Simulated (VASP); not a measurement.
# W3C4 in VASP: work function with PBE

Aim: the work function of W3C4 with PBE.

Program: VASP 6.6.1. These are calculated values, not measurements. Logs are shortened: lines on timing, memory, paths and dates and some standing lists are left out, and cuts for length are marked.

### 1 The slab as given

The cell holds a slab with vacuum, 7 atoms: a = 2.923 Å, b = 2.923 Å, c = 34.527 Å, α = 90.00°, β = 90.00°, γ = 120.00°.

The cell was built by a generator and needn't be a form met in nature.

### 2 Work function, PBE

Contents of INCAR:

```
ALGO = Normal
DIPOL = 0.5 0.5 0.500
EDIFF = 1E-7
ENCUT = 520
GGA = PE
IDIPOL = 3
ISIF = 2
ISMEAR = 1
KPAR = 2
LASPH = True
LCHARG = True
LDIPOL = True
LREAL = False
LVACPOTAV = True
LVHAR = True
LWAVE = False
NELM = 80
PREC = Accurate
SIGMA = 0.1
```

Contents of KPOINTS:

```
k-points
0
Gamma
  13 13 1
```

Contents of POSCAR:

```
W3C4                                    
1.0
    1.4613884900      2.5311991400      0.0000000000
   -2.9227769700      0.0000000000      0.0000000000
    0.0000000000      0.0000000000     34.5273575300
  C               W             
     4     3
Selective dynamics
Direct
     0.6666669999999968    0.3333330000000032    0.3760883799999988   F   F   F
     0.6666669999999968    0.3333330000000032    0.4518321979683189   T   T   T
     0.6666669999999968    0.3333330000000032    0.5325348192441620   T   T   T
     0.6666669999999968    0.3333330000000032    0.6081440255553133   T   T   T
     0.0000000000000000    0.0000000000000000    0.4078626433558291   T   T   T
     0.0000000000000000    0.0000000000000000    0.4921710716335111   T   T   T
     0.0000000000000000    1.0000000000000000    0.5764167017589784   T   T   T
```

Potentials or basis: VASP PAW PBE potentials, release 64 (C, W_sv).

Launch:

```sh
> cat potpaw_PBE.64/C/POTCAR potpaw_PBE.64/W_sv/POTCAR > POTCAR
> mpirun -np 2 vasp_std > vasp.out
```

OUTCAR:

```text
EDIFF = 1E-7
   ENCUT = 520
   GGA = PE
   ISIF = 2
   ISMEAR = 1
   LASPH = True
   LREAL = False
   NELM = 80
   PREC = Accurate

 ion  position               nearest neighbor table
   1  0.667  0.333  0.376-   5 2.01   5 2.01   5 2.01
   2  0.667  0.333  0.452-   6 2.19   6 2.19   6 2.19   5 2.27   5 2.27   5 2.27
   3  0.667  0.333  0.533-   6 2.19   6 2.19   6 2.19   7 2.27   7 2.27   7 2.27
   4  0.667  0.333  0.608-   7 2.01   7 2.01   7 2.01
   5  0.000  0.000  0.408-   1 2.01   1 2.01   1 2.01   2 2.27   2 2.27   2 2.27   6 2.91
   6  0.000  0.000  0.492-   2 2.19   2 2.19   2 2.19   3 2.19   3 2.19   3 2.19   7 2.91   5 2.91

   7  0.000  0.000  0.576-   4 2.01   4 2.01   4 2.01   3 2.27   3 2.27   3 2.27   6 2.91

  LATTYP: Found a hexagonal cell.
 ALAT       =     2.9227770023
 C/A-ratio  =    11.8132028215

  Lattice vectors:

 A1 = (   1.4613884900,   2.5311991400,   0.0000000000)
 A2 = (  -2.9227769700,   0.0000000000,   0.0000000000)
 A3 = (   0.0000000000,   0.0000000000,  34.5273575300)

Analysis of symmetry for initial positions (statically):
=====================================================================
 Subroutine PRICEL returns:
 Original cell was already a primitive cell.

 Routine SETGRP: Setting up the symmetry group for a
 hexagonal supercell.

 Subroutine GETGRP returns: Found  6 space group operations
 (whereof  6 operations were pure point group operations)
 out of a pool of 24 trial point group operations.

The static configuration has the point symmetry C_3v.

Analysis of symmetry for dynamics (positions and initial velocities):
=====================================================================
 Subroutine PRICEL returns:
 Original cell was already a primitive cell.

 Routine SETGRP: Setting up the symmetry group for a
 hexagonal supercell.

 Subroutine GETGRP returns: Found  6 space group operations
 (whereof  6 operations were pure point group operations)
 out of a pool of 24 trial point group operations.

The dynamic configuration has the point symmetry C_3v.

Analysis of constrained symmetry for selective dynamics:
=====================================================================
 Subroutine PRICEL returns:
 Original cell was already a primitive cell.

 Routine SETGRP: Setting up the symmetry group for a
 hexagonal supercell.

 Subroutine GETGRP returns: Found  6 space group operations
 (whereof  6 operations were pure point group operations)
 out of a pool of 24 trial point group operations.

The constrained configuration has the point symmetry C_3v.

 Subroutine INISYM returns: Found  6 space group operations
 (whereof  6 operations are pure point group operations),
 and found     1 'primitive' translations

----------------------------------------------------------------------------------------

                                     Primitive cell

  volume of cell :     255.4379

  direct lattice vectors                    reciprocal lattice vectors
     1.461388490  2.531199140  0.000000000     0.000000000  0.395069666  0.000000000
    -2.922776970  0.000000000  0.000000000    -0.342140372  0.197534834  0.000000000
     0.000000000  0.000000000 34.527357530     0.000000000  0.000000000  0.028962541

  length of vectors
     2.922777002  2.922776970 34.527357530     0.395069666  0.395069671  0.028962541

  position of ions in fractional coordinates (direct lattice)
     0.666667000  0.333333000  0.376088380
     0.666667000  0.333333000  0.451832198
     0.666667000  0.333333000  0.532534819
     0.666667000  0.333333000  0.608144026
     0.000000000  0.000000000  0.407862643
     0.000000000  0.000000000  0.492171072
     0.000000000  0.000000000  0.576416702

  ion indices of the primitive-cell ions
   primitive index   ion index
                 1           1
                 2           2
                 3           3
                 4           4
                 5           5
                 6           6
                 7           7

----------------------------------------------------------------------------------------

 KPOINTS: k-points

Automatic generation of k-mesh.
 Grid dimensions read from file:
 generate k-points for:   13   13    1

 Generating k-lattice:

  Cartesian coordinates                     Fractional coordinates (reciprocal lattice)
     0.000000000  0.030389974  0.000000000     0.076923077  0.000000000  0.000000000
    -0.026318490  0.015194987  0.000000000     0.000000000  0.076923077  0.000000000
     0.000000000  0.000000000  0.028962541     0.000000000  0.000000000  1.000000000

  Length of vectors
     0.030389974  0.030389975  0.028962541

  Shift w.r.t. Gamma in fractional coordinates (k-lattice)
     0.000000000  0.000000000  0.000000000

 Subroutine IBZKPT returns following result:
 ===========================================

 Found     21 irreducible k-points:

 Following reciprocal coordinates:
            Coordinates               Weight
  0.000000  0.000000  0.000000      1.000000
  0.076923  0.000000  0.000000      6.000000
  0.153846  0.000000  0.000000      6.000000
  0.230769  0.000000  0.000000      6.000000
  0.307692  0.000000  0.000000      6.000000
  0.384615  0.000000  0.000000      6.000000
[... 13 lines left out ...]
  0.384615  0.230769  0.000000      6.000000
  0.307692  0.307692  0.000000      6.000000
   k-points           NKPTS =     21   k-points in BZ     NKDIM =     21   number of bands    NBANDS=     34
   number of dos      NEDOS =    301   number of ions     NIONS =      7
   total plane-waves  NPLWV = 155520
   dimension x,y,z NGX =    24 NGY =   24 NGZ =  270
   dimension x,y,z NGXF=    48 NGYF=   48 NGZF=  540
   ions per type =               4   3
   NGX,Y,Z   is equivalent  to a cutoff of  13.65, 13.65, 13.00 a.u.
   NGXF,Y,Z  is equivalent  to a cutoff of  27.30, 27.30, 26.00 a.u.
 SYSTEM =  unknown system
   PREC   = accura    normal or accurate (medium, high low for compatibility)
   ISTART =      0    job   : 0-new  1-cont  2-samecut
   ICHARG =      2    charge: 1-file 2-atom 10-const
   ISPIN  =      1    spin polarized calculation?
   LNONCOLLINEAR =      F non collinear calculations
   LSORBIT =      F    spin-orbit coupling
   LASPH  =      T    aspherical Exc in radial PAW
   ENCUT  =  520.0 eV  38.22 Ry    6.18 a.u.   5.43  5.43 64.20*2*pi/ulx,y,z
   NELM   =     80;   NELMIN=  2; NELMDL= -5     # of ELM steps
   EDIFF  = 0.1E-06   stopping-criterion for ELM
   LREAL  =      F    real-space projection
   EDIFFG = 0.1E-05   stopping-criterion for IOM
   NSW    =      0    number of steps for IOM
   IBRION =     -1    ionic relax: 0-MD 1-quasi-New 2-CG
   NFREE  =      0    steps in history (QN), initial steepest desc. (CG)
   ISIF   =      2    stress and relaxation
   ISYM   =      2    0-nonsym 1-usesym 2-fastsym
   POTIM  = 0.5000    time-step for ionic-motion
   TEBEG  =    0.0;   TEEND  =   0.0 temperature during run
   PSTRESS=    0.0 pullay stress
   NELECT =      58.0000    total number of electrons
   NUPDOWN=      -1.0000    fix difference up-down
   EMIN   =  10.00;   EMAX   =-10.00  energy-range for DOS
   EFERMI =   0.00;   METHOD = LEGACY
   ISMEAR =     1;   SIGMA  =   0.10  broadening in eV -4-tet -1-fermi 0-gaus
   EFERMI_NEDOS =   21; number of points for ismear=-14 and -15
   IALGO  =     38    algorithm
   IMIX   =      4    mixing-type and parameters
     AMIX     =   0.40;   BMIX     =  1.00
     AMIX_MAG =   1.60;   BMIX_MAG =  1.00
  volume/ion in A,a.u.               =      36.49       246.25
  Fermi-wavevector in a.u.,A,eV,Ry     =   0.998748  1.887359 13.571766  0.997497
  Thomas-Fermi vector in A             =   2.130992
   LORBIT       =      0    0 simple, 1 ext, 2 COOP (PROOUT), +10 PAW based schemes
   GGA     = PE    functional components
   LHFCALC =     F    Hartree Fock is set to
   AEXX    =    0.0000 exact exchange contribution
   IVDW    =     0    specifies the selected vdW correction
   LEPSILON=     F    determine dielectric tensor
   LRPA    =     F    only Hartree local field effects (RPA)
 non-spin polarized calculation
 Methfessel and Paxton  Order N= 1 SIGMA  =   0.10
  energy-cutoff  :      520.00
  volume of cell :      255.44
 maximum number of plane-waves:      7029
 NGX is ok and might be reduce to    24
   NGX = 11   NGY = 11   NGZ =129

 dipolmoment           0.000000      0.000000     -0.000008 electrons x Angstroem

 number of electron      58.0000004 magnetization

 dipolmoment           0.000000      0.000000      0.000071 electrons x Angstroem

 Free energy of the ion-electron system (eV)
  ---------------------------------------------------
  ext. energy  EPLUGINS =         0.00000000
  ---------------------------------------------------
  free energy    TOTEN  =       -71.24633041 eV

  energy without entropy =      -71.24729990  energy(sigma->0) =      -71.24665357

 E-fermi :  -1.7536     XC(G=0):  -4.1992

 val. band max:       -1.8133709194   @ k =   0.4615   0.0769   0.0000
 cond. band min:      -1.7284249941   @ k =   0.0000   0.0000   0.0000
 fundamental gap:      0.0849459253
 Fermi energy:        -1.7536439990

 k-point     1 :       0.0000    0.0000    0.0000
  band No.  band energies     occupation
      1     -75.5748      2.00000
      2     -75.5578      2.00000
      3     -75.5500      2.00000
      4     -40.0953      2.00000
      5     -39.8573      2.00000
      6     -39.6754      2.00000
[... 26 lines left out ...]
     33       0.3098      0.00000
     34       1.2899      0.00000

 k-point     2 :       0.0769    0.0000    0.0000
  band No.  band energies     occupation
      1     -75.5716      2.00000
      2     -75.5546      2.00000
      3     -75.5468      2.00000
      4     -40.0866      2.00000
      5     -39.8497      2.00000
      6     -39.6695      2.00000
[... 26 lines left out ...]
     33       0.7216      0.00000
     34       1.3599      0.00000

 k-point     3 :       0.1538    0.0000    0.0000
  band No.  band energies     occupation
      1     -75.5629      2.00000
      2     -75.5457      2.00000
      3     -75.5380      2.00000
      4     -40.0624      2.00000
      5     -39.8291      2.00000
      6     -39.7303      2.00000
[... 26 lines left out ...]
     33       0.8905      0.00000
     34       1.8034      0.00000

 k-point     4 :       0.2308    0.0000    0.0000
  band No.  band energies     occupation
      1     -75.5507      2.00000
      2     -75.5331      2.00000
      3     -75.5256      2.00000
      4     -40.0281      2.00000
      5     -39.9159      2.00000
      6     -39.9096      2.00000
[... 26 lines left out ...]
     33       0.4209      0.00000
     34       2.1912      0.00000

 k-point     5 :       0.3077    0.0000    0.0000
  band No.  band energies     occupation
      1     -75.5377      2.00000
      2     -75.5197      2.00000
      3     -75.5123      2.00000
      4     -40.1053      2.00000
      5     -40.0990      2.00000
      6     -39.9913      2.00000
[... 510 lines left out ...]
 k-point    19 :       0.3077    0.2308    0.0000
  band No.  band energies     occupation
      1     -75.5173      2.00000
      2     -75.4986      2.00000
      3     -75.4914      2.00000
      4     -40.2264      2.00000
      5     -40.2199      2.00000
      6     -40.0760      2.00000
[... 26 lines left out ...]
     33       1.5499      0.00000
     34       2.2773      0.00000

 k-point    20 :       0.3846    0.2308    0.0000
  band No.  band energies     occupation
      1     -75.5149      2.00000
      2     -75.4962      2.00000
      3     -75.4890      2.00000
      4     -40.2360      2.00000
      5     -40.2294      2.00000
      6     -40.0845      2.00000
[... 26 lines left out ...]
     33       1.2279      0.00000
     34       2.1632      0.00000

 k-point    21 :       0.3077    0.3077    0.0000
  band No.  band energies     occupation
      1     -75.5138      2.00000
      2     -75.4951      2.00000
      3     -75.4878      2.00000
      4     -40.1808      2.00000
      5     -40.1745      2.00000
      6     -40.0369      2.00000
[... 26 lines left out ...]
     33       1.0437      0.00000
     34       1.9540      0.00000

------------------------ aborting loop because EDIFF is reached ----------------------------------------

 vacuum level on the upper side and lower side of the slab       (xc-potential included)        -0.106        -0.116

  FORCE on cell =-STRESS in cart. coord.  units (eV):
  Direction    XX          YY          ZZ          XY          YZ          ZX
  --------------------------------------------------------------------------------------
  -------------------------------------------------------------------------------------
  Total        7.7561569      7.7561571     -0.3573891      0.0000000     -0.0000000      0.0000000
  in kB       48.6487669     48.6487683     -2.2416433      0.0000001     -0.0000000      0.0000000
  external PRESSURE =      31.6852973 kB  Pullay stress =       0.0000000 kB

 VOLUME and BASIS-vectors are now :
 -----------------------------------------------------------------------------
  energy-cutoff  :      520.00
  volume of cell :      255.44
      direct lattice vectors                 reciprocal lattice vectors
     1.461388490  2.531199140  0.000000000     0.000000000  0.395069666  0.000000000
    -2.922776970  0.000000000  0.000000000    -0.342140372  0.197534834  0.000000000
     0.000000000  0.000000000 34.527357530     0.000000000  0.000000000  0.028962541

 POSITION                                       TOTAL-FORCE (eV/Angst)
 -----------------------------------------------------------------------------------
      0.00000      1.68747     12.98534         0.000000     -0.000000      0.051587
      0.00000      1.68747     15.60057        -0.000000     -0.000000     -0.019296
      0.00000      1.68747     18.38702        -0.000000     -0.000000     -0.013928
      0.00000      1.68747     20.99761        -0.000000      0.000000     -0.012108
      0.00000      0.00000     14.08242         0.000000      0.000000      0.011811
      0.00000      0.00000     16.99337        -0.000000      0.000000     -0.008872
      0.00000      0.00000     19.90215         0.000000      0.000000     -0.009195
 -----------------------------------------------------------------------------------
    total drift:                               -0.001384     -0.000800     -0.000147

  FREE ENERGIE OF THE ION-ELECTRON SYSTEM (eV)
  ---------------------------------------------------
  free  energy   TOTEN  =       -71.2463304083 eV

  energy  without entropy=      -71.2472998962  energy(sigma->0) =      -71.24665357

 vacuum level on the upper side and lower side of the slab         4.537         4.536
```

Wall time 2.4 min (2 MPI ranks of Intel Xeon 6975P-C (Granite Rapids), shared host); peak memory 0.46 GiB.

What came out:

- Free energy: -71.2463 eV
- Largest force: 0.052 eV/Å
- Band gap on the k mesh: none (metal or under the smearing width)
- Work function of the upper face: 6.29 eV
- Work function of the lower face: 6.29 eV

Forces in eV/Å, atoms in the order of the input:
```
C    0.000  0.000  0.052
C    0.000  0.000 -0.019
C    0.000  0.000 -0.014
C    0.000  0.000 -0.012
W    0.000  0.000  0.012
W    0.000  0.000 -0.009
W    0.000  0.000 -0.009
```
